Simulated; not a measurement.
## HfTa: convergence with k mesh

Crystal: HfTa.

```
Hf Ta
1.0
     0.00000    2.60826    2.60826
     2.60826    0.00000    2.60826
     2.60826    2.60826    0.00000
Hf Ta
1 1
Direct
  0.98833 0.00722 0.99112
  0.49630 0.50087 0.50001
```

The cell was built by a generator and needn't be a form met in nature.

The cell isn't the ideal one: atoms moved at random, drawn with an rms of 0.05 Å.

- Program: an electronic-structure code
- Task: convergence study
- Functional: PBE
- Potentials or basis: built-in PAW
- Cutoff: 420 eV (not typed: the program's choice for these potentials)
- k mesh: 3 × 3 × 3
- Occupations: fermi-dirac, width 0.1 eV
- Spin: no spin polarisation

These are the settings of the first run; the series varies k mesh, with any setting tied to it.

Hardware: 2 threads of Intel(R) Xeon(R) Platinum 8259CL CPU @ 2.50GHz (Skylake/Cascade Lake), on a shared host.

| k mesh | energy less the tightest run, at zero smearing (meV/atom) | pressure (GPa) | largest force (eV/Å) | SCF cycles | CPU time (s) | peak memory (GiB) |
| --- | --- | --- | --- | --- | --- | --- |
| 3 × 3 × 3 | -54.74 | 39.09 | 1.191 | 6 | 1.7 | 0.35 |
| 4 × 4 × 4 | -38.75 | 35.50 | 0.776 | 8 | 3.1 | 0.38 |
| 5 × 5 × 5 | 46.30 | 40.41 | 0.360 | 8 | 5.7 | 0.42 |
| 6 × 6 × 6 | -9.27 | 36.94 | 0.832 | 8 | 9.2 | 0.45 |
| 8 × 8 × 8 | 6.37 | 38.34 | 0.722 | 8 | 21 | 0.55 |
| 10 × 10 × 10 | 2.87 | 38.46 | 0.612 | 8 | 41 | 0.71 |
| 12 × 12 × 12 | 0.13 | 38.41 | 0.607 | 8 | 76 | 0.94 |
| 14 × 14 × 14 | 0.00 | 38.33 | 0.652 | 8 | 130 | 1.3 |

Against the tightest run, the energy stays within 1 meV/atom from 12 × 12 × 12 on; the pressure stays within 0.1 GPa from 12 × 12 × 12 on. Not settled before the last step: the largest force (to 0.005 eV/Å). Meshes of other sizes hit other points, so gaps and Fermi surfaces needn't settle smoothly. The tightest run that finished is the yardstick and may itself not be fully converged.

The run has no spin-orbit coupling, so splittings on Hf, Ta are missing.
